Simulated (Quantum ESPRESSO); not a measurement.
Runs of Quantum ESPRESSO 7.5 on VF2. The structure is cubic, space group Fm-3m (No. 225). The conventional cell has a = 5.081 Å, b = 5.081 Å, c = 5.081 Å, α = 90.00°, β = 90.00°, γ = 90.00°. Around V (site symmetry m-3m) lie 8 F at 2.20 Å. Around F (site symmetry -43m) lie 4 V at 2.20 Å. The cell comes from a database or a generator and needn't be the stable form of this composition.

```tsv
U	iterations with occupations held	gap on the mesh (eV)	moment (μB)
V d U = 4 eV	5	1.00	3.00
V d U = 5 eV	8	1.40	3.00
V d U = 3 eV	5	0.57	3.00
V d U = 1 eV	-	(a)	3.00
```

Alike in all rows: task single point; level LDA+U; potentials or basis GBRV 1.5 LDA; spin collinear, ferromagnetic start; cell as given; k mesh 3 × 3 × 3; cutoff (eV) 612; smearing gaussian 0.05 eV; the mesh is coarse, so values aren't converged.

Q: Fill in the values left out.

A: (a) none.

Caveats: all runs use coarse meshes; an odd mesh through Γ misses points on the zone boundary, where band edges often lie (some runs).

Timing: 4 timed runs behind this (LDA+U single point; inputs of 3 atoms) needed 42 to 94 s of wall time each, on one thread of Arm Neoverse V1. Launch command: `OMP_NUM_THREADS=1 pw.x -in pw.in > pw.out`. The hosts were shared with other jobs.
